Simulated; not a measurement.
An input (plane waves, PAW) for LaN (PbO-type structure) that has something wrong with it:

```yaml
crystal:
  lattice:
    - [4.4572475248, 0.0, 0.0]
    - [0.0, 4.4572475248, 0.0]
    - [0.0, 0.0, 3.7713868758]
  atoms:
    - { symbol: La, position: [0.5, 0.0, 0.2598469653] }
    - { symbol: La, position: [0.0, 0.5, 0.7401530347] }
    - { symbol: "N", position: [0.0, 0.0, 0.0] }
    - { symbol: "N", position: [0.5, 0.5, 0.0] }
basis:
  ecutwfc: "120 eV"
  ecutrho_ratio: 4
kpoints:
  mp_grid: { grid: [8, 8, 10] }
hamiltonian:
  xc: pbe
scf:
  occupations: { method: gaussian, width: 0.05 }
  max_iter: 100
output:
  forces: true
  stress: true
```

Launched as:
```sh
dft run input.yaml --threads 2 --pin off --max-ram 2662MiB --backend cpu --events-out ev --progress --plain --runs-dir out
```

What is wrong with it?

A cutoff far too low. Against the sound input: basis.ecutwfc: 420 → "120 eV" (the cap on iterations is only a precaution).

What the program printed:

```
Warning: basis.ecutwfc = 120 eV is below the records' recommended 420 eV, and the density's cutoff is lower with it unless basis.ecutrho_ratio is high enough to keep the records' density cutoff: compare with a run at a higher cutoff
Warning: basis.ecutrho_ratio = 4 (ecutrho = 480 eV) is below the records' recommended 1680 eV
```

SCF trace (energy estimate counted from the last row):
```
iteration  ΔE (eV)  density residual (eV)
        1   -7.742                 2.75e1
        2   -2.925                 9.90e0
        3   -0.012                2.63e-2
        4   -0.010                2.11e-3
        5   -0.010                5.99e-5
        6    0.000                1.72e-6
        7    0.000                8.49e-8
```

```
SCF 1 converged in 7 iterations: F = -13234.702108 eV  dr2 = 8.49e-8
SCF converged after 7 iterations
Free energy (F): -13234.702108 eV
E sigma→0 (E₀):  -13234.702108 eV
Fermi energy:    13.360237 eV
--- Forces (eV/Å), atoms counted from 1 ---
  atom   1  La     0.00000000     0.00000000     1.96971422
  atom   2  La     0.00000000     0.00000000    -1.96971422
  atom   3  N      0.00000000     0.00000000     0.00000000
  atom   4  N      0.00000000     0.00000000     0.00000000
--- Stress (GPa, compression-positive) ---
       31.076617       0.000000       0.000000
        0.000000      31.076617       0.000000
        0.000000       0.000000      20.389468
  P = ⅓ Tr σ = 27.5142 GPa (275.142 kbar)
```

The run converged all the same; its pressure of 28 GPa shows the fault against the sound run's. Its energy lies 9545 meV/atom from the sound one. Cost: 1.1 s on 2 threads of Arm Neoverse V2, with other jobs on the host, peak memory 0.31 GiB. The run before the change (PBE, 420 eV, 8×8×10 mesh) gave:

```tsv
run	P (GPa)	gap on the mesh (eV)	cell moment (μB)	largest force component (eV/Å)
sound	0.0	1.72	–	0.000
spoiled	27.5	0.63	–	1.970
```

This is a trial structure; measured cells of the compound in the Crystallography Open Database are in space group Fm-3m (rock salt).

Of that run: Kohn–Sham gaps of semilocal functionals lie under measured ones, often by a third or more.
